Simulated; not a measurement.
**Rb3Sr3Pb2: a bulk modulus from differences**

It was reached by relaxing an invented guess, and it needn't be the stable form of this composition.

Theory: DFT PBE, scalar-relativistic, plane waves, PAW. Cutoff 420 eV, Γ-centred 6×6×4 mesh (8-atom cell), Gaussian smearing of 0.10 eV, no spin polarisation.

```
CELL_PARAMETERS angstrom
7.82229 0.00000 0.00000
-3.91115 6.77430 0.00000
0.00000 0.00000 7.99393
ATOMIC_POSITIONS crystal
Rb 0.44387 0.00000 0.50000
Rb 0.00000 0.44387 0.50000
Rb 0.55613 0.55613 0.50000
Sr 0.68575 0.00000 0.00000
Sr 0.00000 0.68575 0.00000
Sr 0.31425 0.31425 0.00000
Pb 0.00000 0.00000 0.69666
Pb 0.00000 0.00000 0.30334
```

The cell was set to several volumes, with shape and atoms relaxed at each where symmetry leaves them free. Pressure is positive in compression, and energies count from the lowest row. No row has a gap on its mesh.

```
row  V (Å³/atom)  P (GPa)  ΔE (meV/atom)
  1       46.596     1.30           22.5
  2       48.185     0.88           11.8
  3       49.773        ?              ?
  4       51.362     0.24            1.1
  5       52.950     0.00            0.0
  6       54.539    -0.20            1.0
  7       56.127    -0.35            3.7
  8       58.245    -0.51            9.5
```

Problem. Find B = −V·ΔP/ΔV from rows 4 and 6 and from rows 1 and 2, and from the two its slope B′ and its value B0 at zero pressure.

Solution. Rows 4 and 6 give −(51.362 + 54.539)/2 × (-0.20 − (0.24))/(54.539 − 51.362) = 7.3 GPa at a mean pressure of 0.02 GPa. Rows 1 and 2 give −(46.596 + 48.185)/2 × (0.88 − (1.30))/(48.185 − 46.596) = 12.5 GPa at a mean pressure of 1.09 GPa. So B′ = (12.5 − 7.3)/(1.09 − (0.02)) = 4.86 and B0 = 7.3 − 4.86 × (0.02) = 7.2 GPa. A third-order Birch–Murnaghan fit to all the energies gives B0 = 7.1 GPa and B′ = 5.7.

Problem. Estimate the pressure and energy of row 3.

Solution. From row 5, V0 = 52.950 × (1 + (0.00)/7.2) = 52.950 Å³/atom. Murnaghan's form P = (B0/B′)·[(V0/V)^B′ − 1] gives (7.2/4.86) × [(52.950/49.773)^4.86 − 1] = 0.52 GPa; the computed pressure is 0.54 GPa, so the estimate is off by -0.02 GPa. The work of compression from row 4, with the mean of the two pressures, gives ΔE = 1.1 + (0.52 + 0.24)/2 × (51.362 − 49.773)/160.2 × 1000 = 4.9 meV/atom (1 eV/Å³ = 160.2 GPa); the computed value is 4.9 meV/atom.

Spin–orbit coupling, which can matter for Pb, is left out. All volumes keep the k mesh of the relaxed cell. A later test with randomly moved atoms came back to the same energy, though modes that don't fit the test's cell weren't probed.

Wall times with 8 atoms in the input, where recorded: PBE cell relaxation (2 runs), 66 s to 6 min each; PBE fixed-volume relaxation (7 runs), 3.3 to 4.3 min each. They ran on one thread of Arm Neoverse V2. Launch command: `dft run input.yaml --threads 1 --pin off --max-ram 2560MiB --backend cpu --events-out ev --progress --plain --runs-dir out`. Each time covers all that its run computed. The hosts were shared, and the program was a development build.
